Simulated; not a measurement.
4 guesses for SiGe5 and where they end

Computed with an electronic-structure code, DFT PBE, scalar-relativistic, plane waves, PAW. All cells share a 420 eV cutoff and Γ-centred k meshes spaced about 0.3 Å⁻¹ or finer (0.25 for metals, 2π included). No spin polarisation in the final relaxations.

Each guess was relaxed in cell and atoms at zero pressure, within the symmetry of its start. Temperature and zero-point effects are left out. Coordination counts Ge atoms around Si (those within 1.25 times the shortest such distance or 1.15 times the sum of covalent radii, 1.27 where that leaves under three).

| guess | made from | start group | V start (Å³/atom) | end group | V end (Å³/atom) | coordination at the end | gap on mesh (eV) | E over the lowest end (meV/atom) |
| --- | --- | --- | --- | --- | --- | --- | --- | --- |
| 1 | a cell proposed by chemical analogy | Imm2 | 22.2 | Imm2 | 23.2 | Si 4 | 0.13 | 0 |
| 2 | a cell proposed by chemical analogy | P3m1 | 22.2 | ? | ? | ? | ? | ? |
| 3 | a cell proposed by chemical analogy | P-3m1 | 22.2 | P-3m1 | 23.2 | Si 1 | 0 | 1 |
| 4 | a cell proposed by chemical analogy | I-4m2 | 22.2 | I-4m2 | 23.2 | Si 4 | 0.13 | 1 |

Guess 2 as it starts:

Space group P3m1 (No. 156). a = 3.974 Å, b = 3.974 Å, c = 9.734 Å, α = 90.00°, β = 90.00°, γ = 120.00°
```csv
atom,site,symmetry,x,y,z
Si,1a,3m.,0.0000,0.0000,0.0000
Ge,1c,3m.,0.6667,0.3333,0.3333
Ge,1c,3m.,0.6667,0.3333,0.5833
Ge,1a,3m.,0.0000,0.0000,0.2500
Ge,1b,3m.,0.3333,0.6667,0.6667
Ge,1b,3m.,0.3333,0.6667,0.9167
```

Q: Fill in the missing row: what does this guess relax into, and where does it rank?

A: It ends in Si and Ge ordered on diamond sites, space group P3m1 (No. 156), with a = 4.035 Å, c = 9.880 Å, 23.2 Å³/atom and a gap of 0.05 eV; its coordination is Si 4. It lies 2 meV/atom over the lowest end, within the noise of guess 4 and so the highest of the set. Counting Ge atoms around Si, this end and the lowest (guess 1) both have Si 4.

```cif
data_structure
_symmetry_space_group_name_H-M 'P3m1'
_symmetry_Int_Tables_number 156
_cell_length_a 4.0346
_cell_length_b 4.0346
_cell_length_c 9.8804
_cell_angle_alpha 90.000
_cell_angle_beta 90.000
_cell_angle_gamma 120.000
_cell_volume 139.28
loop_
_atom_site_label
_atom_site_type_symbol
_atom_site_symmetry_multiplicity
_atom_site_Wyckoff_symbol
_atom_site_fract_x
_atom_site_fract_y
_atom_site_fract_z
_atom_site_occupancy
Si1 Si 1 a 0.00000 0.00000 0.00015 1
Ge1 Ge 1 c 0.66667 0.33333 0.33138 1
Ge2 Ge 1 c 0.66667 0.33333 0.58317 1
Ge3 Ge 1 a 0.00000 0.00000 0.24565 1
Ge4 Ge 1 b 0.33333 0.66667 0.66850 1
Ge5 Ge 1 b 0.33333 0.66667 0.92115 1
```

Energies over the elements count from the elements' standard structures at the same level, with no fitted energy shifts.

Q: Is the lowest end bound against the elements?

A: Too close to call: its formation energy is +0.008 eV/atom. The formation energy is too near zero to say whether this cell lies below the elements.

Kohn–Sham gaps at this level usually fall short of measured ones. The zero gap of P-3m1 may come from the functional, which often closes small gaps. Cells relaxed within their symmetry can be saddle points. A lower structure may well exist outside this small set. Some structure types and database cells were kept out of the candidates from the start, so a known form may be missing.

Timing: 8 of the runs behind this (PBE cell relaxation; inputs of 6 to 12 atoms) took 27 s to 18 min of wall time each (median 2.3 min), on one thread of Arm Neoverse V2. Launch command: `dft run input.yaml --threads 1 --pin off --max-ram 2560MiB --backend cpu --events-out ev --progress --plain --runs-dir out`. The hosts were shared, and the program was a development build.
